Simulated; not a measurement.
# Computed properties of La2AsN (ordering on rocksalt)

All numbers come from a PAW code. No magnetic order and no zero-point or thermal motion; the cell was built from a prototype and may be hypothetical.

The cell is La2AsN, ordered on the rocksalt lattice (R-3m) with 4 atoms a cell; cell and atoms were relaxed with r2SCAN. It is trigonal, R-3m (No. 166); a = 4.028 Å, c = 20.213 Å in the conventional setting, 23.67 Å³ an atom. Around N lie 6 La at 2.74 Å; around As lie 6 La at 3.02 Å; around La lie 3 N at 2.74 Å and 3 As at 3.02 Å.

```cif
data_structure
_symmetry_space_group_name_H-M 'R-3m:H'
_symmetry_Int_Tables_number 166
_cell_length_a 4.0283
_cell_length_b 4.0283
_cell_length_c 20.2128
_cell_angle_alpha 90.000
_cell_angle_beta 90.000
_cell_angle_gamma 120.000
_cell_volume 284.06
loop_
_atom_site_label
_atom_site_type_symbol
_atom_site_symmetry_multiplicity
_atom_site_Wyckoff_symbol
_atom_site_fract_x
_atom_site_fract_y
_atom_site_fract_z
_atom_site_occupancy
N1 N 3 a 0.00000 0.00000 0.00000 1
As1 As 3 b 0.33333 0.66667 0.16667 1
La1 La 6 c 0.00000 0.00000 0.26163 1
```

Relaxed lattice by functional, symmetry kept:
```tsv
functional	k mesh	a (Å)	c (Å)	volume (Å³/atom)
PBE	6×6×6	4.023	20.276	23.68
r2SCAN	6×6×6	4.028	20.213	23.67
```

Gaps on the r2SCAN cell, each the least over its mesh and the special points:
```csv
level,k mesh,gap (eV),kind,edges,least direct gap (eV),rough cost
PBE,8×8×8,none (overlap 0.28),–,–,–,16 core-seconds
PBE+SOC,8×8×8,none (overlap 0.32),–,–,–,100 core-seconds
r2SCAN,8×8×8,none (overlap 0.16),–,–,–,40 core-seconds
```
All runs use a smearing of 0.02 eV.
Wave cutoffs: 420 eV, 500 eV (r2SCAN).
Costs come from shared machines and give only the order; PBE's includes the band path. The runs had 2 threads of Arm Neoverse V1, with other jobs on the host.

With r2SCAN the bands overlap by 0.16 eV (counted from 1, band 21 peaks at Γ and band 22 bottoms out at F): no gap. PBE+SOC gives no gap: the lowest nominally empty band dips 0.32 eV below the top of the last filled one (its bottom at F, the top at Γ), so the cell is a metal or semimetal at this level.

No level opens a gap, but no hybrid is among them, and semilocal functionals can close a real gap.

Only the levels marked +SOC include spin-orbit coupling.
